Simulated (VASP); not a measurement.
# Ti15N16 (a cell with a defect) in VASP: relaxation of cell and atoms with PBE

Aim: the relaxation of cell and atoms of Ti15N16 (a cell with a defect) with PBE.

Program: VASP 6.6.1. These are calculated values, not measurements. Logs are shortened: lines on timing, memory, paths and dates and some standing lists are left out, and cuts for length are marked.

**1. The structure**

The cell holds a defect, 31 atoms: a = 7.344 Å, b = 7.344 Å, c = 7.344 Å, α = 109.47°, β = 109.47°, γ = 109.47°.

The cell was built by a generator and needn't be a form met in nature.

**2. Relaxation of cell and atoms, PBE**

The input, INCAR:

```
SYSTEM = Ti15N16
PREC     = Accurate       ! precision mode
ENCUT    = 600            ! plane-wave cutoff, eV
EDIFF    = 1E-6           ! SCF threshold, eV
ISMEAR   = 1              ! smearing method
SIGMA    = 0.2            ! smearing width, eV
LREAL    = .False.        ! projectors in reciprocal space
LASPH    = .True.         ! aspherical terms in the spheres
NELM     = 100            ! most SCF steps
ALGO     = Normal         ! electronic algorithm
ISIF     = 3              ! what is computed and relaxed
LWAVE    = .False.        ! write WAVECAR
LCHARG   = .False.        ! write CHGCAR
GGA      = PE             ! functional
IBRION   = 2              ! ionic algorithm
NSW      = 60             ! ionic steps
EDIFFG   = -0.01          ! ionic threshold
KPAR     = 8
```

The input, KPOINTS:

```
Automatic mesh
0
Gamma
  5 5 5
  0 0 0
```

The input, POSCAR:

```
Ti15N16
1.0
   -4.2400000000      4.2400000000      4.2400000000
    4.2400000000     -4.2400000000      4.2400000000
    4.2400000000      4.2400000000     -4.2400000000
Ti N
15 16
Direct
    0.0000000000      0.5000000000      0.5000000000
    0.0000000000      0.7500000000      0.2500000000
    0.2500000000      0.0000000000      0.7500000000
    0.0000000000      0.0000000000      0.0000000000
    0.2500000000      0.2500000000      0.5000000000
    0.2500000000      0.5000000000      0.2500000000
    0.5000000000      0.7500000000      0.7500000000
    0.2500000000      0.7500000000      0.0000000000
    0.5000000000      0.0000000000      0.5000000000
    0.5000000000      0.2500000000      0.2500000000
    0.7500000000      0.5000000000      0.7500000000
    0.5000000000      0.5000000000      0.0000000000
    0.7500000000      0.7500000000      0.5000000000
    0.7500000000      0.0000000000      0.2500000000
    0.7500000000      0.2500000000      0.0000000000
    0.5000000000      0.7500000000      0.2500000000
    0.5000000000      0.0000000000      0.0000000000
    0.5000000000      0.2500000000      0.7500000000
    0.7500000000      0.5000000000      0.2500000000
    0.5000000000      0.5000000000      0.5000000000
    0.7500000000      0.7500000000      0.0000000000
    0.7500000000      0.0000000000      0.7500000000
    0.0000000000      0.2500000000      0.2500000000
    0.7500000000      0.2500000000      0.5000000000
    0.0000000000      0.5000000000      0.0000000000
    0.0000000000      0.7500000000      0.7500000000
    0.2500000000      0.0000000000      0.2500000000
    0.0000000000      0.0000000000      0.5000000000
    0.2500000000      0.2500000000      0.0000000000
    0.2500000000      0.5000000000      0.7500000000
    0.2500000000      0.7500000000      0.5000000000
```

Potentials or basis: VASP PAW PBE potentials, release 64 (Ti_sv, N).

The run is started by

```
$ cat potpaw_PBE.64/Ti_sv/POTCAR potpaw_PBE.64/N/POTCAR > POTCAR
$ mpirun -np 8 vasp_std > vasp.out
```

OUTCAR:

```text
SYSTEM = Ti15N16
   PREC = Accurate
   ENCUT = 600
   EDIFF = 1E-6
   ISMEAR = 1
   LREAL = .False.
   LASPH = .True.
   NELM = 100
   ISIF = 3
   GGA = PE
   IBRION = 2
   NSW = 60
   EDIFFG = -0.01

 ion  position               nearest neighbor table
   1  0.000  0.500  0.500-  19 2.12  23 2.12  24 2.12  26 2.12  30 2.12  31 2.12
   2  0.000  0.750  0.250-  19 2.12  21 2.12  25 2.12  27 2.12  28 2.12  31 2.12
   3  0.250  0.000  0.750-  17 2.12  18 2.12  26 2.12  28 2.12  29 2.12  31 2.12
   4  0.000  0.000  0.000-  21 2.12  22 2.12  23 2.12  26 2.12  27 2.12  29 2.12
   5  0.250  0.250  0.500-  18 2.12  20 2.12  23 2.12  27 2.12  28 2.12  30 2.12
   6  0.250  0.500  0.250-  16 2.12  20 2.12  23 2.12  25 2.12  29 2.12  31 2.12
[... 13 lines left out ...]
  20  0.500  0.500  0.500-   5 2.12   6 2.12   7 2.12  10 2.12  11 2.12  13 2.12
  21  0.750  0.750  0.000-   2 2.12   4 2.12   7 2.12  11 2.12  12 2.12  14 2.12
  22  0.750  0.000  0.750-   4 2.12   7 2.12   9 2.12  13 2.12  15 2.12
  23  0.000  0.250  0.250-   1 2.12   4 2.12   5 2.12   6 2.12  14 2.12  15 2.12
  24  0.750  0.250  0.500-   1 2.12   9 2.12  10 2.12  11 2.12  14 2.12
  25  0.000  0.500  0.000-   2 2.12   6 2.12   8 2.12  11 2.12  15 2.12
  26  0.000  0.750  0.750-   1 2.12   3 2.12   4 2.12   8 2.12  11 2.12  13 2.12
  27  0.250  0.000  0.250-   2 2.12   4 2.12   5 2.12   8 2.12   9 2.12  10 2.12
  28  0.000  0.000  0.500-   2 2.12   3 2.12   5 2.12  13 2.12  14 2.12
  29  0.250  0.250  0.000-   3 2.12   4 2.12   6 2.12  10 2.12  12 2.12
  30  0.250  0.500  0.750-   1 2.12   5 2.12   7 2.12   8 2.12  12 2.12
  31  0.250  0.750  0.500-   1 2.12   2 2.12   3 2.12   6 2.12   7 2.12   9 2.12

  LATTYP: Found a body centered cubic cell.
 ALAT       =     8.4800000000

  Lattice vectors:

 A1 = (  -4.2400000000,   4.2400000000,   4.2400000000)
 A2 = (   4.2400000000,  -4.2400000000,   4.2400000000)
 A3 = (   4.2400000000,   4.2400000000,  -4.2400000000)

Analysis of symmetry for initial positions (statically):
=====================================================================
 Subroutine PRICEL returns:
 Original cell was already a primitive cell.

 Routine SETGRP: Setting up the symmetry group for a
 body centered cubic supercell.

 Subroutine GETGRP returns: Found 48 space group operations
 (whereof  4 operations were pure point group operations)
 out of a pool of 48 trial point group operations.

The static configuration has the point symmetry C_2v.
 The point group associated with its full space group is O_h .

Analysis of symmetry for dynamics (positions and initial velocities):
=====================================================================
 Subroutine PRICEL returns:
 Original cell was already a primitive cell.

 Routine SETGRP: Setting up the symmetry group for a
 body centered cubic supercell.

 Subroutine GETGRP returns: Found 48 space group operations
 (whereof  4 operations were pure point group operations)
 out of a pool of 48 trial point group operations.

The dynamic configuration has the point symmetry C_2v.
 The point group associated with its full space group is O_h .

 Subroutine INISYM returns: Found 48 space group operations
 (whereof  4 operations are pure point group operations),
 and found     1 'primitive' translations

----------------------------------------------------------------------------------------

                                     Primitive cell

  volume of cell :     304.9001

  direct lattice vectors                    reciprocal lattice vectors
    -4.240000000  4.240000000  4.240000000     0.000000000  0.117924528  0.117924528
     4.240000000 -4.240000000  4.240000000     0.117924528  0.000000000  0.117924528
     4.240000000  4.240000000 -4.240000000     0.117924528  0.117924528  0.000000000

  length of vectors
     7.343895424  7.343895424  7.343895424     0.166770467  0.166770467  0.166770467

  position of ions in fractional coordinates (direct lattice)
     0.000000000  0.500000000  0.500000000
     0.000000000  0.750000000  0.250000000
     0.250000000  0.000000000  0.750000000
     0.000000000  0.000000000  0.000000000
     0.250000000  0.250000000  0.500000000
     0.250000000  0.500000000  0.250000000
[... 23 lines left out ...]
     0.250000000  0.500000000  0.750000000
     0.250000000  0.750000000  0.500000000

  ion indices of the primitive-cell ions
   primitive index   ion index
                 1           1
                 2           2
[... 46 lines left out ...]
     0.033354093  0.033354093  0.033354093

  Shift w.r.t. Gamma in fractional coordinates (k-lattice)
     0.000000000  0.000000000  0.000000000

 Subroutine IBZKPT returns following result:
 ===========================================

 Found     10 irreducible k-points:

 Following reciprocal coordinates:
            Coordinates               Weight
  0.000000  0.000000  0.000000      1.000000
  0.200000  0.000000  0.000000     12.000000
  0.400000  0.000000  0.000000     12.000000
  0.200000  0.200000  0.000000     24.000000
  0.400000  0.200000 -0.000000     24.000000
  0.200000  0.200000  0.200000      8.000000
 -0.200000  0.200000  0.200000      6.000000
 -0.400000  0.400000  0.200000     24.000000
 -0.400000 -0.400000  0.200000      8.000000
 -0.400000  0.400000  0.400000      6.000000
   k-points           NKPTS =     10   k-points in BZ     NKDIM =     10   number of bands    NBANDS=    156
   number of dos      NEDOS =    301   number of ions     NIONS =     31
   total plane-waves  NPLWV = 216000
   dimension x,y,z NGX =    60 NGY =   60 NGZ =   60
   dimension x,y,z NGXF=   120 NGYF=  120 NGZF=  120
   ions per type =              15  16
   NGX,Y,Z   is equivalent  to a cutoff of  13.58, 13.58, 13.58 a.u.
   NGXF,Y,Z  is equivalent  to a cutoff of  27.16, 27.16, 27.16 a.u.
 SYSTEM =  Ti15N16
   PREC   = accura    normal or accurate (medium, high low for compatibility)
   ISTART =      0    job   : 0-new  1-cont  2-samecut
   ICHARG =      2    charge: 1-file 2-atom 10-const
   ISPIN  =      1    spin polarized calculation?
   LNONCOLLINEAR =      F non collinear calculations
   LSORBIT =      F    spin-orbit coupling
   LASPH  =      T    aspherical Exc in radial PAW
   ENCUT  =  600.0 eV  44.10 Ry    6.64 a.u.  14.67 14.67 14.67*2*pi/ulx,y,z
   NELM   =    100;   NELMIN=  2; NELMDL= -5     # of ELM steps
   EDIFF  = 0.1E-05   stopping-criterion for ELM
   LREAL  =      F    real-space projection
   EDIFFG = -.1E-01   stopping-criterion for IOM
   NSW    =     60    number of steps for IOM
   IBRION =      2    ionic relax: 0-MD 1-quasi-New 2-CG
   NFREE  =      1    steps in history (QN), initial steepest desc. (CG)
   ISIF   =      3    stress and relaxation
   ISYM   =      2    0-nonsym 1-usesym 2-fastsym
   POTIM  = 0.5000    time-step for ionic-motion
   TEBEG  =    0.0;   TEEND  =   0.0 temperature during run
   PSTRESS=    0.0 pullay stress
   NELECT =     260.0000    total number of electrons
   NUPDOWN=      -1.0000    fix difference up-down
   EMIN   =  10.00;   EMAX   =-10.00  energy-range for DOS
   EFERMI =   0.00;   METHOD = LEGACY
   ISMEAR =     1;   SIGMA  =   0.20  broadening in eV -4-tet -1-fermi 0-gaus
   EFERMI_NEDOS =   21; number of points for ismear=-14 and -15
   IALGO  =     38    algorithm
   IMIX   =      4    mixing-type and parameters
     AMIX     =   0.40;   BMIX     =  1.00
     AMIX_MAG =   1.60;   BMIX_MAG =  1.00
  volume/ion in A,a.u.               =       9.84        66.37
  Fermi-wavevector in a.u.,A,eV,Ry     =   1.552435  2.933677 32.790781  2.410054
  Thomas-Fermi vector in A             =   2.656811
   LORBIT       =      0    0 simple, 1 ext, 2 COOP (PROOUT), +10 PAW based schemes
   GGA     = PE    functional components
   LHFCALC =     F    Hartree Fock is set to
   AEXX    =    0.0000 exact exchange contribution
   IVDW    =     0    specifies the selected vdW correction
   LEPSILON=     F    determine dielectric tensor
   LRPA    =     F    only Hartree local field effects (RPA)
 conjugate gradient relaxation of ions
 non-spin polarized calculation
 Methfessel and Paxton  Order N= 1 SIGMA  =   0.20
  energy-cutoff  :      600.00
  volume of cell :      304.90
 maximum number of plane-waves:     10209
   NGX = 29   NGY = 29   NGZ = 29

--------------------------------------- Ionic step        1  -------------------------------------------

 number of electron     259.9999967 magnetization

 Free energy of the ion-electron system (eV)
  ---------------------------------------------------
  ext. energy  EPLUGINS =         0.00000000
  ---------------------------------------------------
  free energy    TOTEN  =      -302.54397860 eV

  energy without entropy =     -302.51256319  energy(sigma->0) =     -302.53350680

------------------------ aborting loop because EDIFF is reached ----------------------------------------

  FORCE on cell =-STRESS in cart. coord.  units (eV):
  Direction    XX          YY          ZZ          XY          YZ          ZX
  --------------------------------------------------------------------------------------
  -------------------------------------------------------------------------------------
  Total       -4.3056156     -4.3056156     -4.3056156      0.0000000      0.0000000      0.0000000
  in kB      -22.6249836    -22.6249836    -22.6249836      0.0000000      0.0000000      0.0000000
  external PRESSURE =     -22.6249836 kB  Pullay stress =       0.0000000 kB
[... 176 lines left out ...]
  FREE ENERGIE OF THE ION-ELECTRON SYSTEM (eV)
  ---------------------------------------------------
  free  energy   TOTEN  =      -302.9837483989 eV

  energy  without entropy=     -302.9535541107  energy(sigma->0) =     -302.97368364

[... ionic steps 4 to 8 ...]

--------------------------------------- Ionic step        9  -------------------------------------------

 number of electron     260.0000021 magnetization

------------------------ aborting loop because EDIFF is reached ----------------------------------------
[... 125 lines left out ...]
--------------------------------------- Ionic step       11  -------------------------------------------

 number of electron     260.0000021 magnetization

 Free energy of the ion-electron system (eV)
  ---------------------------------------------------
  ext. energy  EPLUGINS =         0.00000000
  ---------------------------------------------------
  free energy    TOTEN  =      -303.04513367 eV

  energy without entropy =     -303.01842293  energy(sigma->0) =     -303.03623009

 E-fermi :  10.5516     XC(G=0): -12.7569

 val. band max:       10.5292054109   @ k =   0.2000   0.2000   0.2000
 cond. band min:      10.5524765953   @ k =   0.4000   0.2000  -0.0000
 fundamental gap:      0.0232711844
 Fermi energy:        10.5516015318

 k-point     1 :       0.0000    0.0000    0.0000
  band No.  band energies     occupation
      1     -47.2303      2.00000
      2     -47.1726      2.00000
      3     -47.1726      2.00000
      4     -47.1369      2.00000
      5     -47.1350      2.00000
      6     -47.1350      2.00000
[... 1439 lines left out ...]
    141      11.8742     -0.00000
    142      11.9524     -0.00000
 [bands above 142 left out]

------------------------ aborting loop because EDIFF is reached ----------------------------------------

  FORCE on cell =-STRESS in cart. coord.  units (eV):
  Direction    XX          YY          ZZ          XY          YZ          ZX
  --------------------------------------------------------------------------------------
  -------------------------------------------------------------------------------------
  Total       -0.0500799     -0.0500799     -0.0500799      0.0000000      0.0000000     -0.0000000
  in kB       -0.2646266     -0.2646266     -0.2646266      0.0000000      0.0000000     -0.0000000
  external PRESSURE =      -0.2646266 kB  Pullay stress =       0.0000000 kB
[... 46 lines left out ...]
  FREE ENERGIE OF THE ION-ELECTRON SYSTEM (eV)
  ---------------------------------------------------
  free  energy   TOTEN  =      -303.0451336651 eV

  energy  without entropy=     -303.0184229304  energy(sigma->0) =     -303.03623009

 reached required accuracy - stopping structural energy minimisation
```

It took 44 min on 8 MPI ranks of Intel Xeon Platinum 8488C (Sapphire Rapids), shared host; peak memory 0.79 GiB.

What came out:

* Free energy: -303.0451 eV
* Relaxed volume: 9.78 Å³/atom
* Relaxed cell: a = 7.330 Å, b = 7.330 Å, c = 7.330 Å, α = 109.47°, β = 109.47°, γ = 109.47°
* Space group after relaxing (to 0.05 Å): Im-3m (No. 229)
* Energy gained by relaxing: 16.2 meV/atom
* Ionic steps: 11
* Pressure after relaxing: 0.0 GPa
* Largest force after relaxing: 0.005 eV/Å
* Band gap on the k mesh: none (metal or under the smearing width)

Forces on the atoms (eV/Å):
```
Ti   0.000 -0.003  0.003
Ti   0.000  0.000  0.000
Ti  -0.003  0.003  0.000
Ti   0.000  0.003 -0.003
Ti  -0.003  0.000  0.003
Ti   0.003  0.003  0.000
Ti   0.000  0.000  0.000
Ti   0.003  0.000  0.003
Ti   0.000 -0.003 -0.003
Ti   0.000  0.000  0.000
Ti   0.003 -0.003  0.000
Ti   0.000  0.003  0.003
Ti  -0.003  0.000 -0.003
Ti  -0.003 -0.003  0.000
Ti   0.003  0.000 -0.003
N    0.000  0.000  0.000
N    0.000  0.000  0.000
N    0.000  0.000  0.000
N    0.000  0.000  0.000
N    0.000  0.000  0.000
N    0.000  0.000  0.000
N    0.000  0.000  0.005
N    0.000  0.000  0.000
N    0.000  0.005  0.000
N   -0.005  0.000  0.000
N    0.000  0.000  0.000
N    0.000  0.000  0.000
N    0.005  0.000  0.000
N    0.000 -0.005  0.000
N    0.000  0.000 -0.005
N    0.000  0.000  0.000
```

Step by step:
```csv
step,energy change (eV),largest force (eV/Å),pressure (GPa),volume (Å³)
1,0.0000,1.0713,-2.26,304.90
2,-0.4361,0.1438,4.01,298.81
3,-0.4398,0.2208,3.44,299.32
4,-0.4612,0.0950,-2.91,306.84
5,-0.4992,0.0625,-0.19,303.45
6,-0.4991,0.0618,-0.12,303.37
7,-0.5007,0.0367,0.02,303.18
8,-0.5010,0.0139,0.15,303.01
9,-0.5011,0.0186,0.14,303.05
10,-0.5010,0.0094,-0.17,303.38
11,-0.5012,0.0054,-0.03,303.21
```

Final structure:
```yaml
crystal:
  lattice:
    - [-4.23214, 4.23214, 4.23214]
    - [4.23214, -4.23214, 4.23214]
    - [4.23214, 4.23214, -4.23214]
  atoms:
    - { symbol: Ti, position: [0.00000, 0.49472, 0.50528] }
    - { symbol: Ti, position: [0.00000, 0.75000, 0.25000] }
    - { symbol: Ti, position: [0.24472, 0.00528, 0.75000] }
    - { symbol: Ti, position: [0.00000, 0.00528, 0.99472] }
    - { symbol: Ti, position: [0.24472, 0.25000, 0.50528] }
    - { symbol: Ti, position: [0.24472, 0.49472, 0.23944] }
    - { symbol: Ti, position: [0.50000, 0.75000, 0.75000] }
    - { symbol: Ti, position: [0.24472, 0.73944, 0.99472] }
    - { symbol: Ti, position: [0.51056, 0.00528, 0.50528] }
    - { symbol: Ti, position: [0.50000, 0.25000, 0.25000] }
    - { symbol: Ti, position: [0.75528, 0.49472, 0.75000] }
    - { symbol: Ti, position: [0.48944, 0.49472, 0.99472] }
    - { symbol: Ti, position: [0.75528, 0.76056, 0.50528] }
    - { symbol: Ti, position: [0.75528, 0.00528, 0.26056] }
    - { symbol: Ti, position: [0.75528, 0.25000, 0.99472] }
    - { symbol: N, position: [0.50000, 0.75000, 0.25000] }
    - { symbol: N, position: [0.50000, 0.00000, 0.00000] }
    - { symbol: N, position: [0.50000, 0.25000, 0.75000] }
    - { symbol: N, position: [0.75000, 0.50000, 0.25000] }
    - { symbol: N, position: [0.50000, 0.50000, 0.50000] }
    - { symbol: N, position: [0.75000, 0.75000, 0.00000] }
    - { symbol: N, position: [0.74568, 0.99568, 0.75000] }
    - { symbol: N, position: [0.00000, 0.25000, 0.25000] }
    - { symbol: N, position: [0.74568, 0.25000, 0.49568] }
    - { symbol: N, position: [0.00000, 0.50432, 0.00432] }
    - { symbol: N, position: [0.00000, 0.75000, 0.75000] }
    - { symbol: N, position: [0.25000, 0.00000, 0.25000] }
    - { symbol: N, position: [0.00000, 0.99568, 0.49568] }
    - { symbol: N, position: [0.25432, 0.25000, 0.00432] }
    - { symbol: N, position: [0.25432, 0.50432, 0.75000] }
    - { symbol: N, position: [0.25000, 0.75000, 0.50000] }
```
